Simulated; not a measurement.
# LuSe (CsCl type): other levels of theory at one geometry

How much do the gap and the pressure of LuSe (CsCl type) depend on the functional and spin–orbit coupling? The start comes from a prototype table, not from a measured structure.

Computed with an electronic-structure code (DFT at several levels, plane waves, PAW, unless a step's input says otherwise).

### 1 Starting point

The structure is cubic, space group Pm-3m (No. 221). The conventional cell has a = 3.489 Å, b = 3.489 Å, c = 3.489 Å, α = 90.00°, β = 90.00°, γ = 90.00°. Lu (site symmetry m-3m) has 8 Se at 3.02 Å as nearest neighbours. Se (site symmetry m-3m) is surrounded by 8 Lu at 3.02 Å.

Structure file:

```cif
data_structure
_symmetry_space_group_name_H-M 'Pm-3m'
_symmetry_Int_Tables_number 221
_cell_length_a 3.4893
_cell_length_b 3.4893
_cell_length_c 3.4893
_cell_angle_alpha 90.000
_cell_angle_beta 90.000
_cell_angle_gamma 90.000
_cell_volume 42.48
loop_
_atom_site_label
_atom_site_type_symbol
_atom_site_symmetry_multiplicity
_atom_site_Wyckoff_symbol
_atom_site_fract_x
_atom_site_fract_y
_atom_site_fract_z
_atom_site_occupancy
Lu1 Lu 1 a 0.00000 0.00000 0.00000 1
Se1 Se 1 b 0.50000 0.50000 0.50000 1
```

An earlier run at PBE left this cell at 21.242 Å³/atom and -0.05 GPa (10×10×10 mesh), no gap.

Levels to run: PBE+SOC; r²SCAN; PBEsol; LDA. Hardware: 2 threads of Arm Neoverse V1, shared host.

### 2 PBE+SOC

File input.yaml:

```yaml
crystal:
  lattice:
    - [3.4893300141, 0.0, 0.0]
    - [0.0, 3.4893300141, 0.0]
    - [0.0, 0.0, 3.4893300141]
  atoms:
    - { symbol: Lu, position: [0.0, 0.0, 0.0] }
    - { symbol: Se, position: [0.5, 0.5, 0.5] }
basis:
  ecutwfc: 420
  ecutrho_ratio: 4
kpoints:
  mp_grid: { grid: [10, 10, 10] }
hamiltonian:
  xc: pbe
scf:
  occupations: { method: gaussian, width: 0.05 }
output:
  forces: true
  stress: true
  eigenvalues: true
  populations: true
  hubbard: { sites: [{ species: Lu, l: f }] }
  dos: { projected: true, de: 0.02 }
  write_density: true
  write_potential: true
  elf: true
  volumetric_format: npy
magnetization:
  noncollinear: true
  spin_orbit: true
```

Command:

```console
dft run input.yaml --threads 2 --pin off --max-ram 2662MiB --backend cpu --events-out ev --progress --plain --runs-dir out
```

After this run come: r²SCAN; PBEsol; LDA.

**Question.** What will these runs give? Wanted: for each run, pressure.

The runs gave:

| level | mesh | gap on the mesh (eV) | pressure (GPa) | time |
| --- | --- | --- | --- | --- |
| PBE | 10×10×10 | metal | -0.1 | 12 s* |
| LDA | 10×10×10 | metal | -7.0 | 3.5 s |
| PBEsol | 10×10×10 | metal | -4.2 | 3 s |
| PBE+SOC | 10×10×10 | metal | -0.2 | 28 s* |
| r²SCAN | 10×10×10 | metal | -1.5 | 8.5 s |

Times are on 2 threads of Arm Neoverse V1, shared host. * Includes bands or densities of states.

The pressure runs from -7.0 GPa (LDA) to -0.1 GPa (PBE); a negative pressure means that level wants a smaller cell, a positive one a larger cell. Every level gives a metal. Total energies of different levels have different zeros and can't be compared.
